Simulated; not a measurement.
The calculation used DFT PBE, scalar-relativistic, plane waves, PAW. Settings: cutoff 420 eV, Γ-centred meshes spaced at most about 0.3 Å⁻¹, and about 0.25 Å⁻¹ or finer for metals (2π included), Gaussian smearing. Spin is collinear in cells that carry moments; the others ran without spin or lost their moments.

All energies are static (0 K, no zero-point motion).

Two relaxed structures of YReF₃:

1. (no moments)

```
CELL_PARAMETERS angstrom
3.46935 0.00000 0.00000
0.00000 3.46935 0.00000
0.00000 0.00000 5.49497
ATOMIC_POSITIONS crystal
Y 0.00000 0.00000 0.96298
Re 0.50000 0.50000 0.35325
F 0.50000 0.50000 0.98231
F 0.50000 0.00000 0.67173
F 0.00000 0.50000 0.67173
```

2. (parallel moments up to 4.2 μB)

```
CELL_PARAMETERS angstrom
4.51361 0.00000 0.00000
0.00000 4.51361 0.00000
0.00000 0.00000 4.51361
ATOMIC_POSITIONS crystal
Y 0.50000 0.50000 0.50000
Re 0.00000 0.00000 0.00000
F 0.50000 0.50000 0.00000
F 0.00000 0.50000 0.50000
F 0.50000 0.00000 0.50000
```

**Question.** Which is lower in energy, and by how much?

**Answer.** Cell 2 is lower, by 54 meV/atom. Cell 1 has space group P4mm (No. 99), 13.2 Å³/atom and no gap on its mesh; cell 2 has the cubic perovskite type, space group Pm-3m (No. 221), 18.4 Å³/atom and no gap. Counting F atoms around Re and Y (those within 1.25 times the shortest such distance or 1.15 times the sum of covalent radii; a plus sign parts nearer from farther groups; the shortest distance is added where it is long for a bond), cell 1 has Y 8, Re 1+4 and cell 2 has Y 6, Re 12 from 3.2 Å. Their magnetic states differ too, which can make part of the margin. The lower one is the more open, so pressure narrows the difference. Both come from invented guesses.

Spin–orbit coupling, which can matter for Re, is left out. In P4mm an odd number of electrons in the primitive cell allows no gap without spin; a larger cell or a magnetic state could open one. The magnetic state reached may not be the lowest. Cells relaxed within their symmetry can be saddle points. Some types were kept out of the candidates beforehand, so the set may lack a known form.
